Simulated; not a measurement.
The calculation used an electronic-structure code, DFT PBE, scalar-relativistic, plane waves, PAW. Cutoff 420 eV, Γ-centred meshes of about 0.25 Å⁻¹ or finer for metals and 0.3 Å⁻¹ for insulators (2π included), Gaussian smearing. No spin polarisation.

All energies are static (0 K, no zero-point motion).

Two forms of BeCd₂S₃ were relaxed alike.

A.

```cif
data_structure
_symmetry_space_group_name_H-M 'I-4m2'
_symmetry_Int_Tables_number 119
_cell_length_a 3.8597
_cell_length_b 3.8597
_cell_length_c 17.4220
_cell_angle_alpha 90.000
_cell_angle_beta 90.000
_cell_angle_gamma 90.000
_cell_volume 259.54
loop_
_atom_site_label
_atom_site_type_symbol
_atom_site_symmetry_multiplicity
_atom_site_Wyckoff_symbol
_atom_site_fract_x
_atom_site_fract_y
_atom_site_fract_z
_atom_site_occupancy
Be1 Be 2 a 0.00000 0.00000 0.00000 1
Cd1 Cd 4 e 0.50000 0.50000 0.15617 1
S1 S 4 f 0.50000 0.00000 0.43860 1
S2 S 2 c 0.00000 0.50000 0.25000 1
```

B.

```cif
data_structure
_symmetry_space_group_name_H-M 'Imm2'
_symmetry_Int_Tables_number 44
_cell_length_a 3.8687
_cell_length_b 11.7622
_cell_length_c 5.6717
_cell_angle_alpha 90.000
_cell_angle_beta 90.000
_cell_angle_gamma 90.000
_cell_volume 258.09
loop_
_atom_site_label
_atom_site_type_symbol
_atom_site_symmetry_multiplicity
_atom_site_Wyckoff_symbol
_atom_site_fract_x
_atom_site_fract_y
_atom_site_fract_z
_atom_site_occupancy
Be1 Be 2 a 0.00000 0.00000 0.99008 1
Cd1 Cd 4 d 0.50000 0.15944 0.49298 1
S1 S 2 b 0.50000 0.00000 0.18805 1
S2 S 4 d 0.50000 0.35190 0.28296 1
```

Question: Which form is favoured at zero pressure, and by what margin per atom?

Answer: B is lower, by 35 meV/atom. A has Be and Cd ordered on zinc blende sites, space group I-4m2 (No. 119), 21.6 Å³/atom and a gap of 1.61 eV on its mesh; B has Be and Cd ordered on zinc blende sites, space group Imm2 (No. 44), 21.5 Å³/atom and a gap of 1.67 eV. In A, Be has 4 S at 2.21 Å; Cd is surrounded by 4 S at 2.53–2.54 Å; S on a site of symmetry 2mm is surrounded by 2 Be at 2.21 Å and 2 Cd at 2.54 Å; 1 more site not described. In B, Be is surrounded by 2 S at 2.10 Å and 2 S at 2.24 Å; Cd is surrounded by 4 S at 2.54–2.56 Å; around S on a site of symmetry mm2 lie 2 Be at 2.24 Å and 2 Cd at 2.55 Å; 1 more site not described. Both come from trial cells of a structure search, whose lowest cell (Cmc2_1, 21.4 Å³/atom) lies 29 meV/atom below the lower of the two.

Kohn–Sham gaps at this level usually fall short of measured ones. With atoms moved at random, B came back. A had no clear such test and can be a saddle point. Some candidate types were left out of the draw beforehand, so a known form may be missing.

Cost: 3 of the runs behind this (PBE cell relaxation; inputs of 6 to 12 atoms) needed 2.5 to 4.8 min of wall time each, on one thread of Intel Xeon at 2.7 GHz. Launch command: `dft run input.yaml --threads 1 --pin off --max-ram 2560MiB --backend cpu --events-out ev --progress --plain --runs-dir out`. The hosts were shared, so the times are rough. The program was a development build.
